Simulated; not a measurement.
**Equation of state of manganese, simple cubic**

The calculation used an electronic-structure code, DFT, PBE, plane waves (420 eV) with PAW, scalar-relativistic.

The cell is scaled uniformly from the relaxed one, with fractional coordinates and shape fixed. Energies are extrapolated to zero smearing, pressures are those at the given smearing. Magnetic state: antiferromagnetic.

```tsv
V (Å³/atom)	E − E₀ (meV/atom)	P (GPa)	sphere moment (μB)
11.761	84.1	18.43	1.75
12.295	35.5	10.91	1.93
12.830	9.0	5.00	2.09
13.365	0.0	0.42	2.25
13.899	4.5	-3.06	2.40
14.434	19.3	-5.57	2.54
14.968	41.4	-7.34	2.69
```

**Question.** Fit a third-order Birch-Murnaghan equation.

**Answer.** V₀ = 13.43 Å³/atom, B₀ = 96 GPa, B₀′ = 5.6.

Cost: 7 timed runs behind this (PBE equation of state) took 6.3 to 7.8 s of wall time each (median 7.4 s), on one thread of Intel Xeon Platinum 8259CL (Skylake/Cascade Lake). Shared hosts; development build.
